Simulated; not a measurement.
Input

```yaml
crystal:
  lattice:
    - [2.9229395509, 0.0, 0.0]
    - [-1.4614697754, 2.5313399048, 0.0]
    - [0.0, 0.0, 9.5463205732]
  atoms:
    - { symbol: Ti, position: [0.0, 0.0, 0.0] }
    - { symbol: Ti, position: [0.0, 0.0, 0.5] }
    - { symbol: Ti, position: [0.3333333333, 0.6666666667, 0.25] }
    - { symbol: Ti, position: [0.6666666667, 0.3333333333, 0.75] }
hamiltonian:
  xc: rpbe
  pseudopotentials:
    kind: paw
    paw:
      Ti: "pseudopotentials/Ti.paw"
basis:
  ecutwfc: 420
  fft_grid_basis: typed
kpoints:
  mp_grid: { grid: [12, 12, 4], shift: [0, 0, 0] }
magnetization:
  spin_polarized: false
scf:
  occupations: { method: fermi_dirac, width: 0.1 }
relax:
  max_steps: 60
  f_tol: 0.01
  cell: {}
output:
  write_density: true
  write_potential: true
  elf: true
  volumetric_format: npy
```

and its output:

```
Engine: dft, aarch64-unknown-linux-gnu
Pseudopotentials: kind: paw
Pseudopotential: Ti, paw, valence charge 12, recommended cutoff 420 eV (normal) 
Functional definition: RPBE
  parameter kappa = 0.804
  parameter beta = 0.06672455060314922
  exchange = rpbe_x(kappa = kappa, mu = beta*pi^2/3)
  correlation = pbe_c(beta = beta)
Crystal: 4 atoms, lattice volume = 70.633 Å³
Basis set: ecut = 420 eV, 1387 PW (Γ), exchange–correlation on 40×40×128 points (8 copies of the dense FFT grid, shifted against one another)
Bands: 29, of which v1, the nominal top of the filled ones, is band 24 counted from 1 (23 counted from 0)
Symmetry: 24 space group operations
Space group: P63/mmc (ITA 194), of the structure as read, at distance tolerance 4.1e-5 Å
k-points: 57 of 576
Non-local potential: Ti, projectors of the file, l = 0: 3, l = 1: 2, l = 2: 3, l = 3: 1
PAW form: soft (Blöchl's): semilocal exchange-correlation on the pseudo side does not see the compensation charge
PAW frozen core: Ti, regenerated for the run's functional, and the local potential with it (the file was generated under x = pbe(κ = 0.804, μ = 0.2195149727645171), c = pbe(β = 0.06672455060314922))
PAW one-centre angular grid: Ti, 590 points (default); XC on 64 Gauss nodes
Initial density: superposition of atomic densities (neutral atoms: chi_scale 0, normalization atom), corrected by the library's trained network
Initial wavefunctions: pseudopotential atomic-orbital guess
Functional: x = rpbe, c = pbe(β = 0.06672455060314922)
SCF iter   1: F=—  HF=-10016.078972 eV  |F-HF|=—  |Δ(HF+E_count)|=         —  Δρ=5.48e-3  dr2=3.76e-2  ethr=1.77e-3  ⟨swp⟩=4.3  Hψ=6283  notcnv=0
SCF iter   2: F=—  HF=-10016.077159 eV  |F-HF|=—  |Δ(HF+E_count)|=   1.81e-3  Δρ=2.62e-3  dr2=5.84e-3  ethr=7.83e-5  ⟨swp⟩=1.0  Hψ=2109  notcnv=0
SCF iter   3: F=—  HF=-10016.077647 eV  |F-HF|=—  |Δ(HF+E_count)|=   4.88e-4  Δρ=7.22e-4  dr2=2.85e-4  ethr=1.22e-5  ⟨swp⟩=2.1  Hψ=1939  notcnv=0
SCF iter   4: F=—  HF=-10016.077694 eV  |F-HF|=—  |Δ(HF+E_count)|=   4.68e-5  Δρ=1.00e-4  dr2=7.26e-6  ethr=5.94e-7  ⟨swp⟩=2.1  Hψ=2144  notcnv=0
SCF iter   5: F=—  HF=-10016.077899 eV  |F-HF|=—  |Δ(HF+E_count)|=   2.05e-4  Δρ=3.79e-5  dr2=7.52e-7  ethr=1.51e-8  ⟨swp⟩=2.9  Hψ=3426  notcnv=0
SCF iter   6: F=-10016.077899 eV  HF=-10016.077899 eV  |F-HF|=8.65e-9  |Δ(HF+E_count)|=   3.12e-9  Δρ=8.46e-6  dr2=4.44e-8  ethr=2.08e-10  ⟨swp⟩=7.2  Hψ=9767  notcnv=0
SCF 1 converged in 6 iterations: F = -10016.077899 eV  dr2 = 4.44e-8
relax step   1: F+E_penalty+E_count = -10016.07789900 eV  Δ(F+E_penalty+E_count) = +0.000e0 eV  max|allowed force component| = 1.156e-16 eV/Å  Δτ_max = 0.0000 Å  P = +2.160 GPa  Ω = 70.633 Å³  (6 SCF iters, dr2 threshold 1.00e-7 eV, accepted)
...
basis re-selected at this cell: Δ(F+E_penalty+E_count) = -1.958e-4 eV, ΔP = -0.006 GPa vs the last step (what re-selecting the basis moved, of the pressure what is left beyond the Pulay correction that the steps carried, after the strain that the cell walked since its last selection, with what the two solves' SCF thresholds leave and, on support functions, any second-order correction that the steps lacked; it is no measure of the basis error at this ecutwfc). This SCF's stress stands 7.62e-3 GPa from its target on what of the cell is left free (relax.cell.stress_tol is 5.00e-2 GPa) and its largest allowed force component is 1.67e-16 eV/Å (relax.f_tol is 1.00e-2 eV/Å): within both
SCF converged after 6 iterations
Free energy (F): -10016.094416 eV
Harris-Foulkes:  -10016.094416 eV  (|F-HF|=1.82e-12)
Internal energy: -10015.883388 eV  (E = F + TS)
E sigma→0 (E₀):  -10015.988902 eV
Entropy (-TS):   -0.211028 eV (-52.757 meV/atom)
Fermi energy:    12.842304 eV
--- Per-component energies (eV) ---
  E_band       = -656.070042
  E_kinetic    = 1086.261338
  E_local      = -3326.718830  (includes V_loc(G=0)·N_el)
  E_nonlocal   = 27.791465
  E_hartree    = 1361.722870
  E_xc         = -389.555055
  E_vxc        = -486.121762  (∫ρ·V_xc dr)
  E_paw        = -4206.597738  (= ΣΔE_a)
  E_vpaw       = -680.728488  (= ΣTr[D̂ρ^β])
  E_aug_tail   = 0.000500  (compensation charges beyond the density's cutoff)
  E_ewald      = -4568.578859
  E_core_change = -0.209079  (= ΣΔE_core)
  E_smearing   = -0.211028  (= −TS)
  E_closure    = 0.000000  (closes the sum)
  Σ components = -10016.094416   (vs F -10016.094416, Δ=0.00e0)
--- Forces (eV/Å), atoms counted from 1 ---
  atom   1  Ti    -0.00000000    -0.00000000     0.00000000
  atom   2  Ti    -0.00000000     0.00000000     0.00000000
  atom   3  Ti     0.00000000    -0.00000000    -0.00000000
  atom   4  Ti    -0.00000000     0.00000000     0.00000000
  max |Σ_I F_I| component: 3.70e-17 eV/Å
--- Stress (GPa, compression-positive) ---
       -0.007620      -0.000000       0.000000
        0.000000      -0.007620       0.000000
        0.000000       0.000000      -0.005600
  P = ⅓ Tr σ = -0.0069 GPa (-0.069 kbar)
--- Band table (eV; the first three rows and the last of 57) ---
  k-point 0: bands = ["-44.0929", "-44.0446", "-44.0278", "-43.9789", "-20.5541", "-20.2662", "-20.2389", "-20.0249", "-20.0249", "-19.9982", "-19.9982", "-19.9579", "-19.9579", "-19.9398", "-19.9309", "-19.9309", "6.8090", "8.5767", "8.6050", "10.3251", "12.9506", "12.9799", "13.4803", "13.5233", "13.5233", "13.5836", "13.5836", "13.7599", "13.8878"]
  k-point 1: bands = ["-44.0887", "-44.0593", "-44.0130", "-43.9832", "-20.5316", "-20.3699", "-20.1336", "-20.0220", "-20.0220", "-20.0039", "-20.0039", "-19.9639", "-19.9521", "-19.9521", "-19.9338", "-19.9338", "6.9345", "7.8744", "9.3332", "10.2393", "12.8447", "13.2154", "13.2916", "13.5607", "13.5607", "13.6248", "13.6248", "13.6855", "13.8266"]
  k-point 2: bands = ["-44.0768", "-44.0768", "-43.9953", "-43.9953", "-20.4671", "-20.4671", "-20.0324", "-20.0324", "-20.0141", "-20.0141", "-20.0141", "-20.0141", "-19.9418", "-19.9418", "-19.9418", "-19.9418", "7.3007", "7.3007", "9.9244", "9.9244", "12.9677", "12.9677", "13.4840", "13.4840", "13.6498", "13.6498", "13.6498", "13.6498", "13.7969"]
  k-point 56: bands = ["-43.9726", "-43.9726", "-43.9560", "-43.9560", "-20.3788", "-20.3788", "-20.3777", "-20.3777", "-20.2605", "-20.2605", "-20.2506", "-20.2506", "-20.1053", "-20.1053", "-20.0649", "-20.0649", "11.5534", "11.5534", "11.7041", "11.7041", "11.7061", "11.7061", "11.7296", "11.7296", "12.8854", "12.8854", "12.9203", "12.9203", "14.4627"]
--- Relaxed structure (5 steps of the walk, 4 accepted, 1 SCFs on fresh bases) ---
  F+E_penalty+E_count = -10016.09441619 eV   max|allowed force component| = 1.665e-16 eV/Å   (the final SCF, on the basis selected at the relaxed cell)
  cell:  # Å, volume = 72.0717 Å³
    - [2.962471615100175, -2.925796278035109e-11, 0.0]
    - [-1.4812358075247494, 2.565575676681696, 0.0]
    - [0.0, 0.0, 9.482568078186011]
  atoms:
    - { symbol: Ti, position: [2.0677249766543265e-34, 9.23303990193813e-35, 0.0] }
    - { symbol: Ti, position: [2.37453780619032e-34, 1.0976618252509182e-34, 0.5] }
    - { symbol: Ti, position: [0.33333333333333337, 0.6666666666666667, 0.25] }
    - { symbol: Ti, position: [0.6666666666666667, 0.3333333333333333, 0.75] }
```

Time and hardware: the RPBE relaxation behind this (4 atoms in its input) took 24 s of wall time on 2 threads (processor not recorded). The program was a development build.
